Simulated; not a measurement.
Convergence notes, G0W0 on BaO (wurtzite)

Wurtzite BaO (it has left that coordination), relaxed with r2SCAN; one-shot G0W0 without spin-orbit coupling. No spin polarisation. The prototype was imposed, so other structures may be more stable. The cell started from the wurtzite prototype, but the relaxation took it to the higher symmetry P6_3/mmc (No. 194), so the name no longer describes it.

```
Ba O
1.0
     4.53847    0.00000    0.00000
    -2.26924    3.93043    0.00000
     0.00000    0.00000    5.57734
Ba O
2 2
Direct
  0.33333 0.66667 0.93759
  0.66667 0.33333 0.43759
  0.33333 0.66667 0.43741
  0.66667 0.33333 0.93741
```

Gaps are read over the mesh points alone. G0W0 values are finite-basis, finite-mesh values.
```tsv
start	potentials	frequency model	mesh	empty bands	screening cutoff (eV)	Kohn-Sham gap (eV)	G0W0 gap (eV)	rough cost
PBE	PAW	contour deformation	6×6×2	161	80	2.26	2.95	2.7 core-minutes
PBE	PAW	contour deformation	6×6×2	374	140	2.26	3.17	12 core-minutes
PBE	PAW	contour deformation	6×6×2	687	210	2.26	3.31	60 core-minutes
HSE06	PAW	contour deformation	6×6×2	374	140	3.46	3.75	18 core-minutes
```

G0W0 moves the gap on the mesh from 2.26 eV (PBE) to 3.31 eV (K to Γ). Renormalisation factors Z lie between 0.71 and 0.83.

Raising bands and cutoff together moves the gap by +0.22 eV (80 to 140 eV), then +0.14 eV (140 to 210 eV); the last step is still large, so the basis limit isn't reached. Starting from HSE06 (3.46 eV against PBE's 2.26 eV) gives 3.75 eV, +0.58 eV from G0W0@PBE at the same screening cutoff.

Hardware used for the timed runs behind this: 2 threads of Arm Neoverse V2. The hosts were shared, and the program was a development build.
